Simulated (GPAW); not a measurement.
Runs of GPAW 26.7.0 on PrTe. It takes space group Fm-3m (No. 225, cubic). Conventional cell: a = 6.317 Å, b = 6.317 Å, c = 6.317 Å, α = 90.00°, β = 90.00°, γ = 90.00°. Pr (site symmetry m-3m) has 6 Te at 3.16 Å as nearest neighbours. Te (site symmetry m-3m) is surrounded by 6 Pr at 3.16 Å. The cell comes from a database or a generator and needn't be the stable form of this composition.

```tsv
level	spin	U	fixed moment (μB)	gap on the mesh (eV)	pressure (GPa)	moment (μB)
PBE+U	collinear, zero start	Pr f U = 4 eV	0.0	-	-0.7	0.00
PBE+U	collinear, random start	Pr f U = 7 eV	-	none	8.4	2.90
r2SCAN+U	collinear, ferromagnetic start	Pr f U = 8 eV	-	none	(a)	2.90
r2SCAN+U	collinear, ferromagnetic start	Pr f U = 4 eV	-	none	(b)	2.89
PBE+U	collinear, zero start	Pr f U = 7 eV	-	none	-1.0	0.00
```

Alike in all rows: task single point; potentials or basis GPAW PAW data sets (gpaw-data 1.2.1), pw; cell as given; k mesh 5 × 5 × 5; cutoff (eV) 800; smearing gaussian 0.05 eV.

Question: Fill in the values left out.

Answer: (a) 10.2; (b) 6.8.

Caveats: one-centre terms of the f shell are cut off; the magnetic or orbital state may not be the lowest; spin-orbit coupling is left out, which moves the levels of the heavy elements; the run has no moments, though such compounds are often magnetic (some runs); a magnetic state may lie lower (some runs); the PAW data sets were made with another functional, which shifts forces and pressure a little (some runs); the total moment is fixed, so each spin has its own Fermi level (some runs).

A k mesh can miss the band edges, and the runs leave out spin-orbit coupling on Pr, Te.

A gap of «none» marks a metal or a gap under the smearing width.

Wall time of the runs with 2 atoms in the input: PBE+U single point (3 runs), 55 to 90 s each; r2SCAN+U single point (2 runs), 4.2 to 4.4 min each. They ran on one thread of Intel Xeon Platinum 8259CL (Skylake/Cascade Lake). The times give a sense of scale, and aren't a controlled comparison. The hosts were shared, so the times are rough.
